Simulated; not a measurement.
An input:

```yaml
crystal:
  lattice:
    - [-2.9395553233, 2.9403949931, 1.2042735381]
    - [2.9403949931, -2.9395553233, 1.2042735381]
    - [1.5207072161, 1.5207072161, -1.2027356813]
  atoms:
    - { symbol: Fe, position: [0.0001084368, 0.9998915632, 1.0], spin: 1.258, spin_axis: [0, 0, 1] }
    - { symbol: Fe, position: [0.7498915632, 0.2501084368, 0.5], spin: -1.258, spin_axis: [0, 0, 1] }
hamiltonian:
  xc: pbe
  pseudopotentials:
    kind: paw_fr
    paw:
      Fe: "pseudopotentials/Fe.paw"
basis:
  ecutwfc: 420
  fft_grid_basis: typed
kpoints:
  mp_grid: { grid: [15, 15, 14], shift: [0, 0, 0] }
magnetization:
  noncollinear: true
  spin_orbit: true
scf:
  occupations: { method: fermi_dirac, width: 0.05 }
```

Output

```
Engine: dft, x86_64-unknown-linux-gnu
Pseudopotentials: kind: paw_fr
Pseudopotential: Fe, paw_fr, valence charge 16, recommended cutoff 420 eV (normal) 
Functional definition: PBE
  parameter kappa = 0.804
  parameter beta = 0.06672455060314922
  exchange = pbe_x(kappa = kappa, mu = beta*pi^2/3)
  correlation = pbe_c(beta = beta)
Crystal: 2 atoms, lattice volume = 21.542 Å³
Basis set: ecut = 420 eV, 411 PW (Γ)
Bands: 40, of which v1, the nominal top of the filled ones, is band 32 counted from 1 (31 counted from 0)
Symmetry: 2 space group operations + 2 with time reversal
Magnetic group: BNS 15.87 (UNI 94), of the structure as read, at distance tolerance 2.8e-5 Å
k-points: 1680 of 3150
Projection manifold: j_resolved (fully-relativistic pseudo-atomic orbitals)
Non-local potential: Fe, projectors of the file, l = 0: 3, l = 1: 4, l = 2: 6, l = 3: 2
PAW form: soft (Blöchl's): semilocal exchange-correlation on the pseudo side does not see the compensation charge
PAW one-centre angular grid: Fe, 590 points (default); XC on 64 Gauss nodes
Initial density: superposition of atomic densities (chi_scale 0.1, normalization cell)
Starting moments: Σ|m| = 2.516 μB on 2 of 2 sites
Initial wavefunctions: pseudopotential atomic-orbital guess
Functional: x = pbe(κ = 0.804, μ = 0.2195149727645171), c = pbe(β = 0.06672455060314922)
SCF iter   1: F=—  HF=-8961.117299 eV  |F-HF|=—  |Δ(HF+E_count)|=         —  Δρ=1.01e-1  dr2=1.31e0  dr2_m=6.82e-2  ethr=3.10e-3  |M|=1.13e-16 ∫|m|=2.18e0 μB  |m|>n=0.0e0 m-floor=0.0e0 τ_xc=7.7e-16 mc-row=0.0e0  β_m=0.30  ⟨swp⟩=8.1  Hψ=328333  notcnv=0
SCF iter   2: F=—  HF=-8960.908748 eV  |F-HF|=—  |Δ(HF+E_count)|=   2.09e-1  Δρ=4.14e-2  dr2=2.35e-1  dr2_m=3.22e-2  ethr=3.10e-3  |M|=4.16e-16 ∫|m|=2.26e0 μB  |m|>n=0.0e0 m-floor=0.0e0 τ_xc=2.4e-4 mc-row=0.0e0  β_m=1.00  ⟨swp⟩=3.1  Hψ=117971  notcnv=0  defer=180
SCF iter   3: F=—  HF=-8960.854424 eV  |F-HF|=—  |Δ(HF+E_count)|=   5.43e-2  Δρ=1.12e-2  dr2=1.36e-2  dr2_m=6.17e-3  ethr=7.34e-4  |M|=4.35e-16 ∫|m|=2.33e0 μB  |m|>n=0.0e0 m-floor=0.0e0 τ_xc=4.7e-4 mc-row=0.0e0  β_m=1.00  ⟨swp⟩=2.0  Hψ=104205  notcnv=0  defer=180
SCF iter   4: F=—  HF=-8960.841688 eV  |F-HF|=—  |Δ(HF+E_count)|=   1.27e-2  Δρ=4.93e-3  dr2=1.01e-3  dr2_m=1.22e-3  ethr=4.25e-5  |M|=3.87e-16 ∫|m|=2.37e0 μB  |m|>n=0.0e0 m-floor=0.0e0 τ_xc=7.3e-4 mc-row=0.0e0  β_m=1.00  ⟨swp⟩=2.9  Hψ=146592  notcnv=0  defer=164
SCF iter   5: F=—  HF=-8960.853178 eV  |F-HF|=—  |Δ(HF+E_count)|=   1.15e-2  Δρ=3.77e-3  dr2=9.50e-4  dr2_m=7.16e-4  ethr=3.16e-6  |M|=5.01e-16 ∫|m|=2.39e0 μB  |m|>n=0.0e0 m-floor=0.0e0 τ_xc=9.6e-4 mc-row=0.0e0  β_m=0.30  ⟨swp⟩=2.0  Hψ=95428  notcnv=0  defer=156
Mixer restart at iter 5: flushing history
spin-set hold released at iteration 5 (site moments contracting): the magnetisation degrees of freedom join the quasi-Newton model from the next iteration; the mixer history was flushed
SCF iter   6: F=—  HF=-8960.862122 eV  |F-HF|=—  |Δ(HF+E_count)|=   8.94e-3  Δρ=4.78e-3  dr2=2.90e-4  dr2_m=1.14e-3  ethr=2.97e-6  |M|=1.89e-16 ∫|m|=2.41e0 μB  |m|>n=0.0e0 m-floor=0.0e0 τ_xc=1.1e-3 mc-row=0.0e0  β_m=0.63  ⟨swp⟩=2.5  Hψ=110704  notcnv=0  defer=156
SCF iter   7: F=—  HF=-8960.874153 eV  |F-HF|=—  |Δ(HF+E_count)|=   1.20e-2  Δρ=6.66e-3  dr2=1.46e-3  dr2_m=2.19e-3  ethr=9.07e-7  |M|=5.10e-16 ∫|m|=2.49e0 μB  |m|>n=0.0e0 m-floor=0.0e0 τ_xc=1.8e-3 mc-row=0.0e0  β_m=0.82  ⟨swp⟩=2.4  Hψ=137032  notcnv=0  defer=148
SCF iter   8: F=—  HF=-8960.875050 eV  |F-HF|=—  |Δ(HF+E_count)|=   8.97e-4  Δρ=4.67e-3  dr2=2.88e-3  dr2_m=7.24e-4  ethr=9.07e-7  |M|=6.43e-16 ∫|m|=2.51e0 μB  |m|>n=0.0e0 m-floor=0.0e0 τ_xc=2.0e-3 mc-row=0.0e0  β_m=0.91  ⟨swp⟩=2.8  Hψ=149603  notcnv=0  defer=134
SCF iter   9: F=—  HF=-8960.874978 eV  |F-HF|=—  |Δ(HF+E_count)|=   7.18e-5  Δρ=2.95e-3  dr2=1.16e-4  dr2_m=4.30e-4  ethr=9.07e-7  |M|=2.17e-16 ∫|m|=2.58e0 μB  |m|>n=0.0e0 m-floor=0.0e0 τ_xc=2.2e-3 mc-row=0.0e0  β_m=0.95  ⟨swp⟩=2.1  Hψ=135420  notcnv=0  defer=134
SCF iter  10: F=—  HF=-8960.875281 eV  |F-HF|=—  |Δ(HF+E_count)|=   3.03e-4  Δρ=1.89e-3  dr2=2.52e-4  dr2_m=1.10e-5  ethr=3.62e-7  |M|=3.97e-16 ∫|m|=2.63e0 μB  |m|>n=0.0e0 m-floor=0.0e0 τ_xc=2.3e-3 mc-row=0.0e0  β_m=0.80  ⟨swp⟩=2.0  Hψ=122949  notcnv=0  defer=134
SCF iter  11: F=—  HF=-8960.875182 eV  |F-HF|=—  |Δ(HF+E_count)|=   9.87e-5  Δρ=2.29e-4  dr2=6.06e-6  dr2_m=2.65e-6  ethr=3.62e-7  |M|=5.20e-16 ∫|m|=2.65e0 μB  |m|>n=0.0e0 m-floor=0.0e0 τ_xc=2.3e-3 mc-row=0.0e0  β_m=0.90  ⟨swp⟩=2.9  Hψ=125704  notcnv=0  defer=130
SCF iter  12: F=—  HF=-8960.875185 eV  |F-HF|=—  |Δ(HF+E_count)|=   3.34e-6  Δρ=5.56e-5  dr2=1.17e-6  dr2_m=1.61e-7  ethr=1.89e-8  |M|=3.59e-16 ∫|m|=2.65e0 μB  |m|>n=0.0e0 m-floor=0.0e0 τ_xc=2.3e-3 mc-row=0.0e0  β_m=0.80  ⟨swp⟩=2.2  Hψ=106706  notcnv=0  defer=130
SCF iter  13: F=—  HF=-8960.875185 eV  |F-HF|=—  |Δ(HF+E_count)|=   1.21e-7  Δρ=2.95e-5  dr2=2.92e-7  dr2_m=4.71e-8  ethr=3.66e-9  |M|=6.14e-16 ∫|m|=2.65e0 μB  |m|>n=0.0e0 m-floor=0.0e0 τ_xc=2.2e-3 mc-row=0.0e0  β_m=0.75  ⟨swp⟩=2.0  Hψ=94242  notcnv=0  defer=130
SCF iter  14: F=-8960.875185 eV  HF=-8960.875185 eV  |F-HF|=9.80e-9  |Δ(HF+E_count)|=   3.20e-8  Δρ=1.05e-5  dr2=1.63e-8  dr2_m=6.26e-9  ethr=3.13e-10  |M|=4.82e-16 ∫|m|=2.65e0 μB  |m|>n=0.0e0 m-floor=0.0e0 τ_xc=2.2e-3 mc-row=0.0e0  ⟨swp⟩=3.0  Hψ=149367  notcnv=0
SCF 1 converged in 14 iterations: F = -8960.875185 eV  dr2 = 1.63e-8
SCF converged after 14 iterations
Magnetization: |M| = 0.0000 μB,  M = (+0.0000, +0.0000, +0.0000) μB
Absolute magnetization: 2.6480 μB (∫|m|, with the PAW one-centre terms)
  site 0: m = (-0.0000, -0.0000, +1.2798) μB, |m| = 1.2798 μB  (R = 0.99 Å)
  site 1: m = (+0.0000, +0.0000, -1.2798) μB, |m| = 1.2798 μB  (R = 0.99 Å)
Free energy (F): -8960.875185 eV
Harris-Foulkes:  -8960.875185 eV  (|F-HF|=9.80e-9)
Internal energy: -8960.848698 eV  (E = F + TS)
E sigma→0 (E₀):  -8960.861942 eV
Entropy (-TS):   -0.026487 eV (-13.244 meV/atom)
Fermi energy:    19.844278 eV
--- Per-component energies (eV) ---
  E_band       = -389.704989
  E_kinetic    = 706.463856
  E_local      = -4004.460052  (includes V_loc(G=0)·N_el)
  E_nonlocal   = 431.011107
  E_hartree    = 1688.224399
  E_xc         = -237.550351
  E_vxc        = -306.032465  (∫ρ·V_xc dr)
  E_paw        = -2729.628816  (= ΣΔE_a)
  E_vpaw       = -593.137313  (= ΣTr[D̂ρ^β])
  E_aug_tail   = 0.001797  (compensation charges beyond the density's cutoff)
  E_ewald      = -4814.910640
  E_smearing   = -0.026487  (= −TS)
  E_closure    = 0.000000  (closes the sum)
  Σ components = -8960.875185   (vs F -8960.875185, Δ=0.00e0)
```

Launched by

```sh
dft run input.yaml --threads 2 --pin off --max-ram 6144MiB --backend cpu --events-out ev --progress --plain --runs-dir out
```

On 2 threads of Intel(R) Xeon(R) Platinum 8259CL CPU @ 2.50GHz (Skylake/Cascade Lake) (shared host) this took about 320 s of wall time and 630 s of CPU time.
